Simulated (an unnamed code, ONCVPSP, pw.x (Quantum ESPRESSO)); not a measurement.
Equation-of-state test of one ONCV potential (Ti (Z = 22))

ONCVPSP 4.0.1.1 (patched build) input, shortened (lines: element, Z, core and valence counts, functional; n l f; lmax; l rc ep ncon nbas qcut; lloc lpopt rc5 dvloc0; l nproj debl; icmod fcfact rcfact), PBE, scalar-relativistic:

```
  Ti 22.00    3    4        4      upf
    1    0    2.00
    2    0    2.00
    2    1    6.00
    3    0    2.00
    3    1    6.00
    3    2    2.00
    4    0    2.00
    2
    0    1.45    0.00    4    8    7.50
    1    1.40    0.00    3    7   10.80
    2    1.35    0.00    4    9   10.10
    4    4    0.90    6.00
    0    2    2.50
    1    2    1.60
    2    2    1.30
    3    5.50    1.15
```

Atomic tests: cutoffs needed: 41 Ha and 47 Ha (the cutoffs (Ha) at which the residual kinetic energy of the hardest occupied pseudo-wave falls to 1 and 0.1 mHa per electron); ghost test: no bound ghost flagged; no localised positive-energy state flagged; largest excitation error: +13 meV (all-electron minus pseudo) for 3s2 3p6 3d1 4s0, out of 4 test configurations.

Crystal test: fcc Ti in pw.x 7.5, no spin, 14³ k-points, Fermi–Dirac smearing 0.01 Ry, cutoffs 110/440 Ry. The reference is all-electron LAPW (unnamed code) with the same functional, mesh and smearing; V0 and B0 come from Birch–Murnaghan fits to the pressures at five volumes. Errors are pseudo minus all-electron; Δ is the rms difference of the E(V) curves that follow from these fits, minima aligned, over ±6 % about the mean V0. Mesh and smearing are coarse, so the numbers serve the comparison and aren't converged zero-temperature values; the lattice is a test structure that the element need not adopt.

```csv
V (Å³/atom),P all-electron (GPa),P pseudo (GPa)
16.608,5.83,5.92
17.045,2.70,2.79
17.482,-0.10,-0.01
17.919,-2.60,-2.52
18.356,-4.83,-4.76
```

All-electron: a0 = 4.119 Å (V0 = 17.47 Å³/atom), B0 = 106.1 GPa.

Pseudopotential: mean pressure error (GPa): +0.08; a0 (Å): 4.120; a0 error (%): +0.03; B0 error (%): -0.1; Δ (meV/atom): 0.3.

Problem. At the middle volume, how do free energy and pressure move when the wave cutoff is lowered (ecutrho kept at four times it)?

Solution.

```csv
cutoff (Ry),shift of F (meV/atom),shift of P (GPa)
50,+2049.7,-48.22
66,+456.2,-20.92
88,+16.6,-1.76
```

The run at the middle volume (104 k-points, 7 iterations) took about 73 s on one core of a shared host (Neoverse-N1, 64 threads, 124 GiB, load 61).
